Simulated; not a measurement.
# Ta2CS2: the cost of one run

Program: an electronic-structure code. Level of theory: DFT PBE+D3(BJ), scalar-relativistic, plane waves, PAW. These are calculated values, not measurements.

3 further runs of the same task are left out: 1 that didn't finish, 2 set aside as unsound or not needed.

**1. The system as given**

It takes space group P-3m1 (No. 164, trigonal). Conventional cell: a = 3.253 Å, b = 3.253 Å, c = 8.450 Å, α = 90.00°, β = 90.00°, γ = 120.00°. Around Ta (site symmetry 3m) lie 3 C at 2.22 Å and 3 S at 2.48 Å. Around C (site symmetry -3m) lie 6 Ta at 2.22 Å. S (site symmetry 3m) has 3 Ta at 2.48 Å as nearest neighbours.

Coordinates:

```
Ta C S
1.0
     3.25347   -5.63518    0.00000
     3.25347    5.63518    0.00000
     0.00000    0.00000    8.44992
Ta C S
8 4 8
Cartesian
  3.2535 -1.8784 7.2642
  1.6267 0.9392 7.2642
  4.8802 0.9392 7.2642
  3.2535 3.7568 7.2642
  1.6267 -0.9392 1.1857
  3.2535 -3.7568 1.1857
  3.2535 1.8784 1.1857
  4.8802 -0.9392 1.1857
  1.6267 2.8176 0.0000
  3.2535 0.0000 0.0000
  0.0000 0.0000 0.0000
  1.6267 -2.8176 0.0000
  1.6267 -0.9392 5.6411
  3.2535 -3.7568 5.6411
  3.2535 1.8784 5.6411
  4.8802 -0.9392 5.6411
  3.2535 -1.8784 2.8088
  1.6267 0.9392 2.8088
  4.8802 0.9392 2.8088
  3.2535 3.7568 2.8088
```

It goes back to an entry of the Materials Project, which need not be the stable form.

It is built from the cell relaxed beforehand with the same method (15.49 Å³/atom).

**2. The perfect supercell on the trajectory's mesh**

File input.yaml:

```yaml
crystal:
  lattice:
    - [3.2534728748, -5.6351803203, 0.0]
    - [3.2534728749, 5.6351803203, 0.0]
    - [0.0, 0.0, 8.4499205734]
  atoms:
    - { symbol: Ta, position: [0.6666666667, 0.3333333333, 0.8596762701] }
    - { symbol: Ta, position: [0.1666666667, 0.3333333333, 0.8596762701] }
    - { symbol: Ta, position: [0.6666666667, 0.8333333333, 0.8596762701] }
    - { symbol: Ta, position: [0.1666666667, 0.8333333333, 0.8596762701] }
    - { symbol: Ta, position: [0.3333333333, 0.1666666667, 0.1403237299] }
    - { symbol: Ta, position: [0.8333333333, 0.1666666667, 0.1403237299] }
    - { symbol: Ta, position: [0.3333333333, 0.6666666667, 0.1403237299] }
    - { symbol: Ta, position: [0.8333333333, 0.6666666667, 0.1403237299] }
    - { symbol: C, position: [0.0, 0.5, 0.0] }
    - { symbol: C, position: [0.5, 0.5, 0.0] }
    - { symbol: C, position: [0.0, 0.0, 0.0] }
    - { symbol: C, position: [0.5, 0.0, 0.0] }
    - { symbol: S, position: [0.3333333333, 0.1666666667, 0.6675910767] }
    - { symbol: S, position: [0.8333333333, 0.1666666667, 0.6675910767] }
    - { symbol: S, position: [0.3333333333, 0.6666666667, 0.6675910767] }
    - { symbol: S, position: [0.8333333333, 0.6666666667, 0.6675910767] }
    - { symbol: S, position: [0.6666666667, 0.3333333333, 0.3324089233] }
    - { symbol: S, position: [0.1666666667, 0.3333333333, 0.3324089233] }
    - { symbol: S, position: [0.6666666667, 0.8333333333, 0.3324089233] }
    - { symbol: S, position: [0.1666666667, 0.8333333333, 0.3324089233] }
  symmetry: { detect: false }
basis:
  ecutwfc: 420
kpoints:
  mp_grid: { grid: [3, 3, 2], shift: [0.0, 0.0, 0.5] }
hamiltonian:
  xc: pbe
  dispersion: d3bj
scf:
  occupations: { method: gaussian, width: 0.1 }
output:
  forces: true
  stress: true
  eigenvalues: true
```

The run is started by

```sh
$ dft run input.yaml --threads 4 --pin off --max-ram 9216MiB --backend cpu --events-out ev --progress --plain --runs-dir out
```

Q: Estimate wall time and peak memory on 4 threads of Arm Neoverse V1, shared host.

About 7.5 s, with a peak of 0.92 GiB.
